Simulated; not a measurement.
Computed with DFT PBE, scalar-relativistic, plane waves, PAW. All cells share a 420 eV cutoff and Γ-centred k meshes spaced about 0.3 Å⁻¹ or finer (0.25 for metals, 2π included). No spin polarisation.

All energies are static (0 K, no zero-point motion).

Two forms of Ga2SnO4 were relaxed alike.

A.

```
Ga Sn O
1.0
     0.00000    4.47750    4.47750
     4.47750    0.00000    4.47750
     4.47750    4.47750    0.00000
Ga Sn O
4 2 8
Cartesian
  3.3581 3.3581 1.1194
  1.1194 1.1194 1.1194
  3.3581 1.1194 3.3581
  1.1194 3.3581 3.3581
  4.4775 4.4775 4.4775
  6.7163 6.7163 6.7163
  8.0217 8.0217 8.0217
  3.1721 5.7829 5.7829
  5.4108 5.4108 8.0217
  5.7829 3.1721 5.7829
  3.1721 3.1721 3.1721
  5.4108 8.0217 5.4108
  5.7829 5.7829 3.1721
  8.0217 5.4108 5.4108
```

B.

```
Ga Sn O
1.0
     0.00000    5.15225    5.17786
     2.70590    0.00000    5.17786
     2.70590    5.15225    0.00000
Ga Sn O
2 1 4
Cartesian
  1.3530 2.5761 2.5889
  4.0589 7.7284 7.7668
  0.0000 0.0000 0.0000
  2.7059 8.6602 6.8290
  2.7059 1.6443 6.8290
  2.7059 8.6602 3.5267
  2.7059 1.6443 3.5267
```

Question: Which would you expect to be lower, and how large is the difference?

Answer: A is lower, by 68 meV/atom. A has the spinel type, space group Fd-3m (No. 227), 12.8 Å³/atom and a gap of 1.34 eV on its mesh; B has space group Fmmm (No. 69), 20.6 Å³/atom and a gap of 0.70 eV. Counting O atoms around Ga and Sn (those within 1.25 times the shortest such distance or 1.15 times the sum of covalent radii), A has Ga 6, Sn 4 and B has Ga 4, Sn 4. The denser one is the lower, and pressure would at first widen the difference. Both come from trial cells of a structure search, whose lowest cell (P1, 16.3 Å³/atom) lies 145 meV/atom below the lower of the two.

Kohn–Sham gaps at this level usually fall short of measured ones. Cells relaxed within their symmetry can be saddle points. Some types were kept out of the candidates beforehand, so the set may lack a known form.

Timing: 3 of the runs behind this (PBE cell relaxation; inputs of 7 to 14 atoms) took 31 s to 3 min of wall time each, on one thread of Intel Xeon 6975P-C (Granite Rapids). Launch command: `dft run input.yaml --threads 1 --pin off --max-ram 2560MiB --backend cpu --events-out ev --progress --plain --runs-dir out`. The hosts were shared with other jobs. The program was a development build.
